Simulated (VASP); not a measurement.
## Be$_{2}$C in VASP 6.6.1, single-point calculation

INCAR

```
LASPH = .TRUE.
IBRION = -1
ISMEAR = 0
NELM = 120
ENCUT = 520
METAGGA = M06L
SIGMA = 0.01
PREC = Single
NBANDS = 11
NSW = 0
EDIFF = 1E-7
ALGO = Normal
ISIF = 2
LCHARG = .FALSE.
LREAL = .FALSE.
LWAVE = .FALSE.
```

KPOINTS

```
KPOINTS created by Atomic Simulation Environment
0
Monkhorst-Pack
10 10 10
0 0 0
```

POSCAR

```
C  Be
 1.0000000000000000
     0.0000000000000000    2.1496832103000001    2.1608126524000002
     2.1496832103000001    0.0000000000000000    2.1608126524000002
     2.1496832103000001    2.1496832103000001    0.0000000000000000
 C   Be
   1   2
Cartesian
  0.0000000000000000  0.0000000000000000  0.0000000000000000
  1.0748416051500000  1.0748416051500000  1.0804063262000001
  3.2245248154500001  3.2245248154500001  3.2412189785999996
```

The recommended PBE PAW datasets give the neutral cell 8 valence electrons.

Command

```
mpirun -np 1 vasp_std
```

OSZICAR

```
N       E                     dE             d eps       ncg     rms          rms(c)
DAV:   1     0.576111778333E+06    0.57611E+06   -0.11324E+08  7448   0.830E+07
DAV:   2     0.261995599357E+06   -0.31412E+06   -0.30459E+06 11810   0.732E+06
DAV:   3     0.175273676968E+06   -0.86722E+05   -0.84969E+05 12100   0.283E+06
DAV:   4     0.134177608243E+06   -0.41096E+05   -0.40681E+05 12100   0.229E+06
DAV:   5     0.108795930203E+06   -0.25382E+05   -0.25162E+05 12100   0.157E+06    0.493E+03
DAV:   6     0.129532216256E+02   -0.10878E+06   -0.25566E+03  6053   0.493E+02    0.197E+03
DAV:   7    -0.220588775510E+02   -0.35012E+02   -0.27323E+02  8106   0.133E+02    0.140E+03
DAV:   8    -0.206066626651E+02    0.14522E+01   -0.14192E+01  7878   0.270E+01    0.128E+03
DAV:   9    -0.206164968651E+02   -0.98342E-02   -0.82376E+00  6887   0.172E+01    0.517E+02
DAV:  10    -0.213511121713E+02   -0.73462E+00   -0.21457E+00  6745   0.154E+01    0.814E+01
DAV:  11    -0.212045789796E+02    0.14653E+00   -0.27906E-01  6911   0.430E+00    0.863E+00
DAV:  12    -0.209281236993E+02    0.27646E+00   -0.75620E-01  6659   0.525E+00    0.140E+01
DAV:  13    -0.209066805383E+02    0.21443E-01   -0.92170E-02  6380   0.258E+00    0.431E+00
DAV:  14    -0.209075110506E+02   -0.83051E-03   -0.32192E-03  6956   0.621E-01    0.238E+00
DAV:  15    -0.209080970188E+02   -0.58597E-03   -0.14194E-03  6161   0.423E-01    0.203E-01
DAV:  16    -0.209081636284E+02   -0.66610E-04   -0.13015E-04  6748   0.120E-01    0.853E-02
DAV:  17    -0.209081717533E+02   -0.81249E-05   -0.31950E-05  6386   0.588E-02    0.165E-02
DAV:  18    -0.209081743997E+02   -0.26465E-05   -0.97529E-06  6653   0.302E-02    0.441E-03
DAV:  19    -0.209081754699E+02   -0.10702E-05   -0.34658E-06  6461   0.172E-02    0.726E-03
DAV:  20    -0.209081756950E+02   -0.22508E-06   -0.85226E-07  6551   0.792E-03    0.365E-03
DAV:  21    -0.209081758114E+02   -0.11643E-06   -0.15104E-06  6134   0.118E-02    0.124E-03
DAV:  22    -0.209081758355E+02   -0.24109E-07   -0.52602E-08  6233   0.206E-03
   1 F= -.20908176E+02 E0= -.20908176E+02  d E =-.134872E-25
```

From OUTCAR

```
k-points           NKPTS =    275   k-points in BZ     NKDIM =    275   number of bands    NBANDS=     11

   NELECT =       8.0000    total number of electrons

   dimension x,y,z NGX =    24 NGY =   24 NGZ =   24
   dimension x,y,z NGXF=    24 NGYF=   24 NGZF=   24

  energy-cutoff  :      520.00
  volume of cell :       19.97
      direct lattice vectors                 reciprocal lattice vectors
     0.000000000  2.149683210  2.160812652    -0.232592411  0.232592411  0.231394424
     2.149683210  0.000000000  2.160812652     0.232592411 -0.232592411  0.231394424
     2.149683210  2.149683210  0.000000000     0.232592411  0.232592411 -0.231394424

 k-points in reciprocal lattice and weights: KPOINTS created by Atomic Simulation Env
   0.05000000  0.05000000  0.05000000       0.002
   0.15000000  0.05000000  0.05000000       0.004
   0.25000000  0.05000000  0.05000000       0.004
   0.35000000  0.05000000  0.05000000       0.004
   0.45000000  0.05000000  0.05000000       0.004
  -0.45000000  0.05000000  0.05000000       0.004
  -0.35000000  0.05000000  0.05000000       0.004
  -0.25000000  0.05000000  0.05000000       0.004
   ...

 E-fermi :   7.5481

 k-point     1 :       0.0500    0.0500    0.0500
  band No.  band energies     occupation
      1      -8.5300      2.00000
      2       7.1294      2.00000
      3       7.4508      2.00000
      4       7.4787      2.00000
      5      12.2845      0.00000
      6      12.3264      0.00000
      7      12.4765      0.00000
      8      14.3978      0.00000
      9      20.5831      0.00000
     10      20.7461      0.00000
     11      21.1406      0.00000

 k-point     2 :       0.1500    0.0500    0.0500
  band No.  band energies     occupation
      1      -8.3067      2.00000
      2       5.6992      2.00000
      3       6.6149      2.00000
      4       7.3644      2.00000
      5      12.6134      0.00000
      6      13.1245      0.00000
      7      13.3617      0.00000
      8      14.8752      0.00000
      9      18.9949      0.00000
     10      20.5224      0.00000
     11      21.7705      0.00000

 k-point     3 :       0.2500    0.0500    0.0500
  band No.  band energies     occupation
      1      -7.7582      2.00000
      2       3.2273      2.00000
      3       5.9736      2.00000
      4       6.8181      2.00000
      5      13.2845      0.00000
      6      13.7732      0.00000
      7      14.1379      0.00000
      8      15.8390      0.00000
      9      18.2448      0.00000
     10      20.3267      0.00000
     11      23.1103      0.00000

 k-point     4 :       0.3500    0.0500    0.0500
  band No.  band energies     occupation
      1      -6.9269      2.00000
      2       0.8561      2.00000
      3       5.5487      2.00000
      4       6.2220      2.00000
      5      13.3142      0.00000
      6      13.6094      0.00000
      7      14.6941      0.00000
      8      16.7374      0.00000
      9      19.2966      0.00000
     10      21.2565      0.00000
     11      24.6141      0.00000

 k-point     5 :       0.4500    0.0500    0.0500
  band No.  band energies     occupation
      1      -5.9830      2.00000
      2      -1.0116      2.00000
      3       5.3894      2.00000
      4       5.7601      2.00000
      5      13.0504      0.00000
      6      13.1213      0.00000
      7      15.1815      0.00000
      8      17.2016      0.00000
      9      21.4580      0.00000
     10      22.7156      0.00000
     11      25.5664      0.00000

 ...

  Total       -1.1853693     -1.1853693     -1.5311932      0.0000000      0.0000000      0.0000000
  in kB      -95.0973110    -95.0973110   -122.8413355      0.0000000      0.0000000      0.0000000
  external PRESSURE =    -104.3453192 kB  Pullay stress =       0.0000000 kB

 POSITION                                       TOTAL-FORCE (eV/Angst)
 -----------------------------------------------------------------------------------
      0.00000      0.00000      0.00000        -0.000000      0.000000      0.000000
      1.07484      1.07484      1.08041         0.000000      0.000000      0.000000
      3.22452      3.22452      3.24122        -0.000000     -0.000000      0.000000
 -----------------------------------------------------------------------------------
    total drift:                                0.000000      0.000000      0.000000

  FREE ENERGIE OF THE ION-ELECTRON SYSTEM (eV)
  ---------------------------------------------------
  free  energy   TOTEN  =       -20.9081758355 eV

  energy  without entropy=      -20.9081758355  energy(sigma->0) =      -20.90817584
```

It converged. Results: gap between bands v and c on the k mesh 0.95 eV; least direct gap on the k mesh 4.81 eV; pressure -10.4 GPa. Band v is the last that the valence electrons fill when counted band by band, and c is the next.

The shifted mesh misses Γ, so a band edge there is missed.

On sound settings r²SCAN gives a gap of 1.49 eV on its mesh and a pressure of 3.1 GPa for the intended cell.

The run took about 2.8 min on one core of a shared host (Intel Xeon Platinum 8488C) and held 0.16 GiB at most.
